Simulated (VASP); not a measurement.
# Mg3MoS2 (an interface model) in VASP: further runs, part 2 of 2

VASP 6.6.1. The steps go on from the part before.

## Step 3: Relaxation of the atoms, PBEsol

Contents of INCAR:

```
PREC = Accurate
ENCUT = 520
EDIFF = 1E-7
ISMEAR = 1
SIGMA = 0.1
LREAL = False
LASPH = True
NELM = 100
ALGO = Fast
ISIF = 2
LWAVE = False
LCHARG = False
LDIPOL = True
IDIPOL = 3
DIPOL = 0.5 0.5 0.520
GGA = PS
IBRION = 2
NSW = 80
EDIFFG = -0.08
```

Contents of KPOINTS:

```
Automatic mesh
0
Gamma
  8 8 1
```

Contents of POSCAR:

```
Mg3MoS2
1.0
    3.1405518228      0.0000000000      0.0000000000
   -1.5702759114      2.7197976307      0.0000000000
    0.0000000000      0.0000000000     25.4727677506
Mg S Mo
3 2 1
Selective dynamics
Direct
    0.6666670000      0.3333330000      0.2748032750  F F F
    0.3333330000      0.6666670000      0.3759459502  T T T
    0.6666670000      0.3333330000      0.4770886254  T T T
    0.6666670000      0.3333330000      0.6027129796  T T T
    0.6666670000      0.3333330000      0.7251967250  T T T
    0.0000000000      1.0000000000      0.6639548523  T T T
```

Potentials or basis: VASP PAW PBE potentials, release 64 (Mg, S, Mo_sv).

On the command line:

```sh
$ cat potpaw_PBE.64/Mg/POTCAR potpaw_PBE.64/S/POTCAR potpaw_PBE.64/Mo_sv/POTCAR > POTCAR
$ mpirun -np 1 vasp_std > vasp.out
```

OUTCAR:

```text
PREC = Accurate
   ENCUT = 520
   EDIFF = 1E-7
   ISMEAR = 1
   LREAL = False
   LASPH = True
   NELM = 100
   ISIF = 2
   GGA = PS
   IBRION = 2
   NSW = 80
   EDIFFG = -0.08

 ion  position               nearest neighbor table
   1  0.667  0.333  0.275-   2 3.15   2 3.15   2 3.15
   2  0.333  0.667  0.376-   1 3.15   3 3.15   1 3.15   3 3.15   1 3.15   3 3.15
   3  0.667  0.333  0.477-   2 3.15   2 3.15   2 3.15   4 3.20
   4  0.667  0.333  0.603-   6 2.39   6 2.39   6 2.39   3 3.20
   5  0.667  0.333  0.725-   6 2.39   6 2.39   6 2.39
   6  0.000  0.000  0.664-   4 2.39   5 2.39   4 2.39   5 2.39   4 2.39   5 2.39

  LATTYP: Found a hexagonal cell.
 ALAT       =     3.1405518228
 C/A-ratio  =     8.1109210062

  Lattice vectors:

 A1 = (   3.1405518228,   0.0000000000,   0.0000000000)
 A2 = (  -1.5702759114,   2.7197976307,   0.0000000000)
[... 403 lines left out ...]

 E-fermi :   1.1421     XC(G=0):  -5.7925

 val. band max:        1.0831931841   @ k =   0.1250   0.1250   0.0000
 cond. band min:       1.1495128231   @ k =   0.3750   0.2500   0.0000
 fundamental gap:      0.0663196390
 Fermi energy:         1.1420573214

 k-point     1 :       0.0000    0.0000    0.0000
  band No.  band energies     occupation
      1     -61.1246      2.00000
      2     -35.3437      2.00000
      3     -35.0715      2.00000
      4     -35.0714      2.00000
      5     -14.8281      2.00000
      6     -13.5080      2.00000
[... 219 lines left out ...]
     19       2.2602     -0.00000
     20       2.6934     -0.00000

------------------------ aborting loop because EDIFF is reached ----------------------------------------

 vacuum level on the upper side and lower side of the slab       (xc-potential included)         0.384        -0.524

  FORCE on cell =-STRESS in cart. coord.  units (eV):
  Direction    XX          YY          ZZ          XY          YZ          ZX
  --------------------------------------------------------------------------------------
  -------------------------------------------------------------------------------------
  Total        0.4638025      0.4638025     -0.4628413      0.0000000      0.0000000      0.0000000
  in kB        3.4152694      3.4152693     -3.4081913      0.0000000      0.0000000      0.0000000
  external PRESSURE =       1.1407825 kB  Pullay stress =       0.0000000 kB
[... 21 lines left out ...]
  FREE ENERGIE OF THE ION-ELECTRON SYSTEM (eV)
  ---------------------------------------------------
  free  energy   TOTEN  =       -28.1717294119 eV

  energy  without entropy=      -28.1645187001  energy(sigma->0) =      -28.16932584

 reached required accuracy - stopping structural energy minimisation

 vacuum level on the upper side and lower side of the slab         5.544         4.589
```

OSZICAR:

```text
N       E                     dE             d eps       ncg     rms          rms(c)
DAV:   1     0.155946852450E+03    0.15595E+03   -0.15155E+04   552   0.127E+03
DAV:   2    -0.136232105928E+02   -0.16957E+03   -0.16153E+03   548   0.234E+02
[... 656 lines left out ...]
RMM:   5    -0.281698788787E+02   -0.21793E-04   -0.31237E-04   513   0.882E-02    0.773E-02
RMM:   6    -0.281698593428E+02    0.19536E-04   -0.51750E-05   460   0.348E-02    0.403E-02
RMM:   7    -0.281698601666E+02   -0.82373E-06   -0.63460E-05   439   0.355E-02    0.126E-02
RMM:   8    -0.281698587702E+02    0.13964E-05   -0.84143E-06   425   0.177E-02    0.815E-03
RMM:   9    -0.281698577406E+02    0.10296E-05   -0.40560E-06   403   0.945E-03    0.210E-03
RMM:  10    -0.281698578558E+02   -0.11520E-06   -0.14468E-06   381   0.504E-03    0.131E-03
RMM:  11    -0.281698579452E+02   -0.89375E-07   -0.54772E-07   261   0.243E-03
  42 F= -.28169858E+0
```

CONTCAR:

```text
Mg3MoS2
   1.00000000000000
     3.1405518228000000    0.0000000000000000    0.0000000000000000
    -1.5702759114000000    2.7197976307000000    0.0000000000000000
     0.0000000000000000    0.0000000000000000   25.4727677505999992
  Mg              S               Mo
     3     2     1
Selective dynamics
Direct
     0.6666669999999968    0.3333330000000032    0.2748032749999965   F   F   F
     0.3333330000000032    0.6666669999999968    0.3753587618408724   T   T   T
     0.6666669999999968    0.3333330000000032    0.4754782295894891   T   T   T
     0.6666669999999968    0.3333330000000032    0.5795294357308975   T   T   T
     0.6666669999999968    0.3333330000000032    0.7029761674186131   T   T   T
     0.0000000000000000    0.0000000000000000    0.6417734682117333   T   T   T

  0.00000000E+00  0.00000000E+00  0.00000000E+00
  0.00000000E+00  0.00000000E+00  0.00000000E+00
  0.00000000E+00  0.00000000E+00  0.00000000E+00
  0.00000000E+00  0.00000000E+00  0.00000000E+00
  0.00000000E+00  0.00000000E+00  0.00000000E+00
  0.00000000E+00  0.00000000E+00  0.00000000E+00
```

Wall time 27 min (1 thread of AMD EPYC 9R45 (Zen 5), shared host); peak memory 0.34 GiB.

Results:

| Quantity | Value |
| --- | --- |
| Free energy | -28.1717 eV |
| Energy gained by relaxing | 13.6 meV/atom |
| Ionic steps | 44 |
| Band gap on the k mesh | none (metal or under the smearing width) |

Step by step:
```
step  energy change (eV)  largest force (eV/Å)  pressure (GPa)
   1              0.0000                0.2915           -0.07
   3             -0.0030                0.2347           -0.23
   5             -0.0072                0.3083           -0.58
   7             -0.0152                0.2650           -0.59
   9             -0.0278                0.1652           -0.49
  11             -0.0315                0.1292           -0.40
  13             -0.0347                0.2181           -0.24
  15             -0.0422                0.2312           -0.39
  17             -0.0433                0.1716           -0.44
  19             -0.0456                0.1751           -0.40
  21             -0.0525                0.1929           -0.22
  23             -0.0534                0.2020           -0.14
  25             -0.0551                0.2008           -0.14
  27             -0.0555                0.2001           -0.15
  29             -0.0572                0.1927           -0.29
  31             -0.0605                0.1768           -0.21
  33             -0.0689                0.2773            0.17
  35             -0.0698                0.3385            0.27
  37             -0.0737                0.2310            0.31
  39             -0.0769                0.2344            0.31
  41             -0.0791                0.1344            0.21
  43             -0.0807                0.0834            0.16
  44             -0.0816                0.0512            0.11
```

Final structure:
```yaml
crystal:
  lattice:
    - [3.14055, 0.00000, 0.00000]
    - [-1.57028, 2.71980, 0.00000]
    - [0.00000, 0.00000, 25.47277]
  atoms:
    - { symbol: Mg, position: [0.66667, 0.33333, 0.27480] }
    - { symbol: Mg, position: [0.33333, 0.66667, 0.37536] }
    - { symbol: Mg, position: [0.66667, 0.33333, 0.47548] }
    - { symbol: S, position: [0.66667, 0.33333, 0.57953] }
    - { symbol: S, position: [0.66667, 0.33333, 0.70298] }
    - { symbol: Mo, position: [0.00000, 0.00000, 0.64177] }
```

Levels at points of the mesh, in eV from the Fermi level:
| k point | band 13 | band 14 | band 15 | band 16 | band 17 | band 18 | band 19 | band 20 |
| --- | --- | --- | --- | --- | --- | --- | --- | --- |
| (0.00, 0.00, 0.00) | -3.06 | -3.06 | -2.62 | -1.84 | 0.06 | 1.10 | 1.10 | 1.49 |
| (0.50, 0.00, 0.00) | -2.43 | -1.77 | -1.61 | -0.81 | 0.06 | 0.82 | 1.03 | 1.50 |

Caveat: the PAW data sets were made with another functional, which shifts forces and pressure a little; the relaxation stopped at a loose force limit of 0.08 eV/Å, so its end isn't a converged minimum.
